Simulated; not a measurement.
An input for a plane-wave PAW code:

```yaml
crystal:
  lattice:
    - [0.0, 2.5011167849, 2.5011167849]
    - [5.0022335698, 2.5011167849, 2.5011167849]
    - [5.0022335698, 5.0022335698, 0.0]
  atoms:
    - { symbol: Gd, position: [0.5, 0.5, 0.0], spin: 7.0 }
    - { symbol: "N", position: [0.0, 0.0, 0.0] }
    - { symbol: Gd, position: [0.5, 0.5, 0.5], spin: -7.0 }
    - { symbol: "N", position: [0.0, 0.0, 0.5] }
basis:
  ecutwfc: 420
  ecutrho_ratio: 4
kpoints:
  mp_grid: { grid: [5, 5, 5] }
hamiltonian:
  xc: pbe
  hubbard: { sites: [{ species: Gd, l: f, u_eff: 6.0 }] }
scf:
  occupations: { method: gaussian, width: 0.05 }
output:
  forces: true
  stress: true
  eigenvalues: true
  populations: true
  hubbard: { sites: [{ species: Gd, l: f }] }
magnetization:
  spin_polarized: true
```

Launched as:
```sh
dft run input.yaml --threads 2 --pin off --max-ram 2662MiB --backend cpu --events-out ev --progress --plain --runs-dir out
```

The start was a prototype's sites filled with these elements; the Crystallography Open Database holds the compound in this structure.

Question: Predict the main results.

Answer: Pressure 0.3 GPa, gap on the mesh zero (metallic), site spin moments Gd 6.92, -6.92 μB (PBE+U, scalar-relativistic).

The output:

```
Gd: projections on atomic orbitals take those of the free atom [Kr 4d10] 4f7 5s2 5p6 5d1 6s2, of charge +0.00 (hamiltonian.pseudopotentials.projection_atoms); the dataset's partial waves leave at most 2.5e-4 of an orbital's norm unspanned inside its sphere
N: projections on atomic orbitals take those of the free atom [He] 2s2 2p3, of charge +0.00 (hamiltonian.pseudopotentials.projection_atoms); the dataset's partial waves leave at most 9.3e-9 of an orbital's norm unspanned inside its sphere
Pseudopotentials: kind: paw
Pseudopotential: Gd, paw, valence charge 18, recommended cutoff 420 eV (normal), Gd.paw
Pseudopotential: N, paw, valence charge 5, recommended cutoff 420 eV (normal), N.paw
Crystal: 4 atoms, lattice volume = 62.584 Å³
Basis set: ecut = 420 eV, 1229 PW (Γ), FFT grids on a1, a2−a3, −a1+a2, exchange–correlation on 48×48×72 points (8 copies of the dense FFT grid, shifted against one another)
Bands: 36, of which v1, the nominal top of the filled ones, is band 23 counted from 1 (22 counted from 0)
Symmetry: 16 space group operations
Space group: P4/mmm (ITA 123), of the structure as read, at distance tolerance 4.0e-5 Å
Magnetic group: BNS 123.350 (UNI 1010), of the structure as read, at distance tolerance 4.0e-5 Å
k-points: 18 of 125
Initial density: superposition of atomic densities (chi_scale 0.1, normalization cell, long waves kept (reshape's long-wave potential 0.00 eV rms))
Starting moments: Σ|m| = 14 μB on 2 of 4 sites
Starting magnetic order: antiferromagnet; a translation exchanges its spin sublattices: spin-degenerate at every k-point
Initial wavefunctions: pseudopotential atomic-orbital guess
Functional: x = pbe(κ = 0.804, μ = 0.21951), c = pbe(β = 0.06672)
```

```
SCF iter   1: F=—  HF=-19436.486439 eV  |F-HF|=—  |Δ(HF+E_count)|=         —  Δρ=4.50e-2 (↑4.50e-2 ↓4.50e-2)  dr2=1.74e0  dr2_m=7.49e-1  M=0.000 μB ∫|m|=14.086 μB
Mixer restart at iter 1: flushing history
SCF iter   2: F=—  HF=-19437.160805 eV  |F-HF|=—  |Δ(HF+E_count)|=   6.74e-1  Δρ=3.36e-2 (↑3.36e-2 ↓3.36e-2)  dr2=6.16e-1  dr2_m=4.32e-1  M=0.000 μB ∫|m|=14.134 μB
SCF iter   3: F=—  HF=-19438.247798 eV  |F-HF|=—  |Δ(HF+E_count)|=    1.09e0  Δρ=1.09e-2 (↑1.09e-2 ↓1.09e-2)  dr2=3.79e-1  dr2_m=3.59e-3  M=0.000 μB ∫|m|=14.192 μB
SCF iter   4: F=—  HF=-19438.209233 eV  |F-HF|=—  |Δ(HF+E_count)|=   3.86e-2  Δρ=1.70e-3 (↑1.70e-3 ↓1.70e-3)  dr2=3.26e-3  dr2_m=4.78e-4  M=0.000 μB ∫|m|=14.227 μB
SCF iter   5: F=—  HF=-19438.210719 eV  |F-HF|=—  |Δ(HF+E_count)|=   1.49e-3  Δρ=6.68e-4 (↑6.68e-4 ↓6.68e-4)  dr2=1.45e-3  dr2_m=3.73e-5  M=0.000 μB ∫|m|=14.231 μB
SCF iter   6: F=—  HF=-19438.210778 eV  |F-HF|=—  |Δ(HF+E_count)|=   5.96e-5  Δρ=1.23e-4 (↑1.23e-4 ↓1.23e-4)  dr2=3.97e-5  dr2_m=1.05e-6  M=0.000 μB ∫|m|=14.235 μB
SCF iter   7: F=—  HF=-19438.210797 eV  |F-HF|=—  |Δ(HF+E_count)|=   1.91e-5  Δρ=6.24e-5 (↑6.24e-5 ↓6.24e-5)  dr2=9.25e-6  dr2_m=4.26e-7  M=0.000 μB ∫|m|=14.236 μB
SCF iter   8: F=—  HF=-19438.210792 eV  |F-HF|=—  |Δ(HF+E_count)|=   4.90e-6  Δρ=1.84e-5 (↑1.84e-5 ↓1.84e-5)  dr2=5.32e-7  dr2_m=5.67e-8  M=0.000 μB ∫|m|=14.236 μB
SCF iter   9: F=-19438.210793 eV  HF=-19438.210793 eV  |F-HF|=4.37e-9  |Δ(HF+E_count)|=   5.53e-7  Δρ=2.88e-6 (↑2.88e-6 ↓2.88e-6)  dr2=1.62e-8  dr2_m=7.47e-10  M=0.000 μB ∫|m|=14.236 μB
```

```
SCF 1 converged in 9 iterations: F = -19438.210793 eV  dr2 = 1.62e-8
SCF converged after 9 iterations
Magnetization: 0.0000 μB (23.0000 up, 23.0000 down)
Absolute magnetization: 14.2361 μB (∫|ρ↑−ρ↓|, with the PAW one-centre terms)
Per-site moments (μB) at R_I (Å): [(6.91911, 1.03171), (0.04652, 1.03171), (-6.91911, 1.03171), (-0.04652, 1.03171)]
Free energy (F): -19438.210793 eV
E sigma→0 (E₀):  -19438.210543 eV
Entropy (-TS):   -0.000499 eV (-0.125 meV/atom)
Fermi energy:    14.268359 eV
--- Forces (eV/Å), atoms counted from 1 ---
  atom   1  Gd     0.00000000     0.00000000     0.00000000
  atom   2  N      0.00000000     0.00000000     0.00000000
  atom   3  Gd     0.00000000     0.00000000     0.00000000
  atom   4  N      0.00000000     0.00000000     0.00000000
--- Stress (GPa, compression-positive) ---
        0.272192       0.000000       0.000000
        0.000000       0.294463       0.000000
        0.000000       0.000000       0.294463
  P = ⅓ Tr σ = 0.2870 GPa (2.870 kbar)
--- Löwdin populations: 4 sites ---
  site symbol       q [e]    m [muB]
     0     Gd     17.2700     7.0736
     1      N      5.6919     0.0522
     2     Gd     17.2700    -7.0736
     3      N      5.6919    -0.0522
--- Occupation matrices: 2 shells (run DFT+U table (all-electron-ortho-atomic); ε = 1.02e-3) ---
  Gd0 f_4F up     Tr n = 6.9924  λ = 0.998 0.998 0.999 0.999 0.999 0.999 0.999
  Gd0 f_4F dn     Tr n = 0.0378  λ = 0.001 0.003 0.003 0.003 0.009 0.009 0.009
  Gd2 f_4F up     Tr n = 0.0378  λ = 0.001 0.003 0.003 0.003 0.009 0.009 0.009
  Gd2 f_4F dn     Tr n = 6.9924  λ = 0.998 0.998 0.999 0.999 0.999 0.999 0.999
```

It ran for 3.9 s on 2 threads of Arm Neoverse V1, with other jobs on the host, peak memory 0.44 GiB.

Total energies depend on the potentials used, so only differences within one code and one set of settings carry meaning.

Spin–orbit coupling, which matters for such heavy elements, is left out. The program warned that another magnetic order may lie lower. Site moments are of spin, integrated over atomic spheres. The k-mesh is coarse, so small energy differences aren't converged.
